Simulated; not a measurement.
## Energy ranking of CoGe4Ru3 structures

All numbers below come from DFT PBE, scalar-relativistic, plane waves, PAW. Settings: cutoff 420 eV, Γ-centred meshes spaced at most about 0.3 Å⁻¹, and about 0.25 Å⁻¹ or finer for metals (2π included), Gaussian smearing. Spin is collinear in cells that carry moments; the others ran without spin or lost their moments.

Energies over the elements count from the elements' standard structures at the same level, with no fitted energy shifts.

These are static total energies at zero pressure. Only the structures computed here compete, so a lower one can exist. Another magnetic order may lie lower.

Invented guesses were relaxed alike, and ends that match in structure, energy and magnetic state were merged. ΔE counts from the first row. Coordination counts Ge atoms around Co and Ru (those within 1.25 times the shortest such distance or 1.15 times the sum of covalent radii; a plus sign parts nearer from farther groups; a slash parts the counts of unlike sites). The ends were matched against large subsets of the Crystallography Open Database and the Materials Project, so a missing match doesn't prove that a structure is unreported.

```csv
#,reached from,type and space group,atoms,Å³/atom,coordination,ΔE (meV/atom),gap on mesh (eV),moments,in databases
1,Ru/Co ordered on a cell of CoGe,R3 (No. 146),8,14.2,"Co 4+3, Ru 7",0,0.00,"parallel, 0.7 μB",no match
2,Ru/Co ordered on a cell of CoGe,C2/m (No. 12),8,15.5,"Co 6, Ru 6",69,0.00,none,no match
3,Ru/Co ordered on a cell of CoGe,C2/m (No. 12),8,15.1,"Co 6, Ru 6/6+1",100,0.00,none,no match
```

The lowest: Space group R3 (No. 146), trigonal, a = 6.822 Å, c = 8.463 Å. Around Ge on a site of symmetry 3 lie 1 Co at 2.43 Å, 3 Ru at 2.53 Å, 3 Ru at 2.74 Å and 6 Ge at 2.99 Å; around Ge on a site of symmetry 1 lie 1 Co at 2.43 Å, 3 Ru at 2.46–2.49 Å, 2 Ru at 2.75–2.79 Å, 1 Co at 2.84 Å and 6 Ge at 2.99–3.06 Å; around Co lie 4 Ge at 2.43 Å, 3 Ge at 2.84 Å and 6 Ru at 2.94–2.95 Å; Ru has 4 Ge at 2.46–2.53 Å, 3 Ge at 2.74–2.79 Å, 2 Co at 2.94–2.95 Å and 4 Ru at 2.97–3.01 Å. Its energy over the elements is −0.22 eV/atom. Whether it is stable depends on the other phases of the system, which aren't compared here. An observed structure of this formula, if there is one, may be missing.

```
Ge Co Ru
1.0
     3.41104    1.96936    2.82084
    -3.41104    1.96936    2.82084
     0.00000   -3.93873    2.82084
Ge Co Ru
4 1 3
Direct
  0.33949 0.33949 0.33949
  0.16993 0.65892 0.83815
  0.83815 0.16993 0.65892
  0.65892 0.83815 0.16993
  0.62662 0.62662 0.62662
  0.86409 0.37389 0.12891
  0.12891 0.86409 0.37389
  0.37389 0.12891 0.86409
```

The second: Space group C2/m (No. 12), monoclinic, a = 12.758 Å, b = 3.767 Å, c = 5.150 Å, β = 90.9°. Around Co lie 6 Ge at 2.38–2.49 Å, 2 Ru at 2.57 Å and 2 Ru at 2.78 Å; around Ge on its first site lie 5 Ru at 2.48–2.67 Å and 1 Co at 2.49 Å; around Ge on its second site lie 2 Co at 2.38 Å and 4 Ru at 2.49–2.51 Å; Ru on a site of symmetry 2/m is surrounded by 6 Ge at 2.48–2.49 Å, 2 Co at 2.57 Å and 2 Ru at 2.84 Å; 1 more site not described. Counting Ge atoms around Co and Ru, the first has Co 4+3, Ru 7 and the second has Co 6, Ru 6. Cells relaxed within their symmetry can be saddle points.

```
CELL_PARAMETERS angstrom
6.37904 -1.88329 0.00000
6.37904 1.88329 0.00000
-0.08222 0.00000 5.14896
ATOMIC_POSITIONS crystal
Co 0.00000 0.00000 0.50000
Ge 0.83351 0.83351 0.24281
Ge 0.16649 0.16649 0.75719
Ge 0.56627 0.56627 0.27232
Ge 0.43373 0.43373 0.72768
Ru 0.00000 0.00000 0.00000
Ru 0.80411 0.80411 0.72847
Ru 0.19589 0.19589 0.27153
```

Some candidate types were left out of the draw beforehand, so a known form may be missing.
